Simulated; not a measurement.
Computed with DFT PBE, scalar-relativistic, plane waves, PAW. All cells share a 420 eV cutoff and Γ-centred k meshes spaced about 0.3 Å⁻¹ or finer (0.25 for metals, 2π included). No spin polarisation.

These are static total energies at zero pressure.

Two relaxed structures of TaH:

1.

Space group Pnma (No. 62). a = 4.924 Å, b = 3.408 Å, c = 4.923 Å, α = 90.00°, β = 90.00°, γ = 90.00°
```
atom  site  symmetry       x       y       z
  Ta    4c       .m. 0.7441  0.2500  0.4958
   H    4c       .m. 0.6164  0.2500  0.8702
```

2.

Space group F-43m (No. 216). a = 4.418 Å, b = 4.418 Å, c = 4.418 Å, α = 90.00°, β = 90.00°, γ = 90.00°
| atom | site | symmetry | x | y | z |
| --- | --- | --- | --- | --- | --- |
| Ta | 4c | -43m | 0.2500 | 0.2500 | 0.2500 |
| H | 4b | -43m | 0.5000 | 0.0000 | 0.0000 |

Problem. Which would you expect to be lower, and how large is the difference?

Solution. Cell 1 is lower, by 103 meV/atom. Cell 1 has space group Pnma (No. 62), 10.3 Å³/atom and no gap on its mesh; cell 2 has the zinc blende type, space group F-43m (No. 216), 10.8 Å³/atom and no gap. The denser one is the lower, and pressure would at first widen the difference. In cell 1, Ta is surrounded by 4 H at 1.94–1.95 Å, 8 Ta at 2.95–3.04 Å and 4 H at 3.05–3.16 Å; around H lie 4 Ta at 1.94–1.95 Å. In cell 2, Ta has 4 H at 1.91 Å and 12 Ta at 3.12 Å; H is surrounded by 4 Ta at 1.91 Å. Both come from trial cells of a structure search, whose lowest cell (Cccm, 10.3 Å³/atom) lies 28 meV/atom below the lower of the two.

These runs have no spin–orbit coupling, which can matter for Ta. With hydrogen, zero-point motion can shift such differences by 10 meV/atom or more. Cells relaxed within their symmetry can be saddle points. Some structure types and database cells were kept out of the candidates from the start, so a known form may be missing.

Time and hardware: 3 of the runs behind this (PBE cell relaxation; inputs of 2 to 8 atoms) took 26 to 93 s of wall time each, on one thread of Intel Xeon Platinum 8259CL (Skylake/Cascade Lake). Launch command: `dft run input.yaml --threads 1 --pin off --max-ram 2560MiB --backend cpu --events-out ev --progress --plain --runs-dir out`. The hosts were shared with other jobs. The program was a development build.
